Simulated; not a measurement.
Rocksalt MgSe, relaxed with r2SCAN. The symmetry is Fm-3m (No. 225, cubic); conventional cell a = 5.473 Å, 20.49 Å³ an atom. Around Mg lie 6 Se at 2.74 Å; around Se lie 6 Mg at 2.74 Å.

The axes x, y and z are those of this cell:
```yaml
crystal:
  lattice:
    - [0.00000, 2.73627, 2.73627]
    - [2.73627, 0.00000, 2.73627]
    - [2.73627, 2.73627, 0.00000]
  atoms:
    - { symbol: Mg, position: [0.00000, 0.00000, 0.00000] }
    - { symbol: Se, position: [0.50000, 0.50000, 0.50000] }
```

Unstrained: PBE gives an indirect gap of 1.805 eV, from Γ to X; the least direct gap is 2.529 eV at Γ. The r2SCAN gap is indirect, 2.477 eV (Γ to X), below the direct gap of 3.438 eV at Γ. With HSE06 the valence top lies at Γ and the conduction bottom at X, 2.656 eV higher; the smallest vertical gap, at Γ, is 3.525 eV. Meshes: PBE 8×8×8, r2SCAN 8×8×8, HSE06 6×6×6. Strains are changes of length per length. After each strain the atoms were relaxed again with r2SCAN within the symmetry that the strain leaves, so tilts or polar shifts that break it weren't tested; points keep the names that they have in the unstrained zone. Calculated for a static, non-magnetic cell.

**Question.** Apply uniaxial -3.43 % along [111], other directions held. How far does the gap move, against the unstrained cell?

**Answer.** PBE: the gap goes from 1.805 to 1.627 eV (-0.178 eV); with r2SCAN the top three valence levels at Γ, degenerate before, become 1+2 from the top over 342 meV. r2SCAN: the gap goes from 2.477 to 2.290 eV (-0.187 eV). HSE06: the gap goes from 2.656 to 2.476 eV (-0.180 eV). The r2SCAN energy rises by 10.1 meV an atom.

**Question.** Apply uniaxial -3.61 % along z, other directions held. How far does the gap move, against the unstrained cell?

**Answer.** PBE: the gap goes from 1.805 to 1.702 eV (-0.103 eV); with r2SCAN the top three valence levels at Γ, degenerate before, become 2+1 from the top over 194 meV. r2SCAN: the gap goes from 2.477 to 2.369 eV (-0.108 eV). HSE06: the gap goes from 2.656 to 2.546 eV (-0.110 eV). The r2SCAN energy rises by 11.9 meV an atom.

**Question.** Estimate what uniaxial -1.39 % along x, other directions held does to the gap.

**Answer.** PBE: the gap goes from 1.805 to 1.764 eV (-0.041 eV); with r2SCAN the top three valence levels at Γ, degenerate before, become 2+1 from the top over 71 meV. r2SCAN: the gap goes from 2.477 to 2.434 eV (-0.043 eV). HSE06: the gap goes from 2.656 to 2.612 eV (-0.044 eV). The r2SCAN energy rises by 1.6 meV an atom.

Spin-orbit coupling is left out.

The meshes of the hybrids are coarse, so their gaps aren't converged to the digits shown.

The splittings at Γ are without spin-orbit coupling, which regroups them where it is of like size or larger.

Wall-clock times with 2 atoms in the input: PBE single point (4 runs), 0.84 to 0.98 s each; r2SCAN single point (4 runs), 1.8 to 2.1 s each; HSE06 single point (4 runs), 20 to 49 s each. They ran on 2 to 4 threads of Arm Neoverse V1 (where recorded). Launch command of the longest: `dft run input.yaml --threads 2 --pin off --max-ram 2211MiB --backend cpu --events-out ev --progress --plain --runs-dir out`. The times give a sense of scale, and aren't a controlled comparison. Some hosts were shared, so the times are rough. The program was a development build.
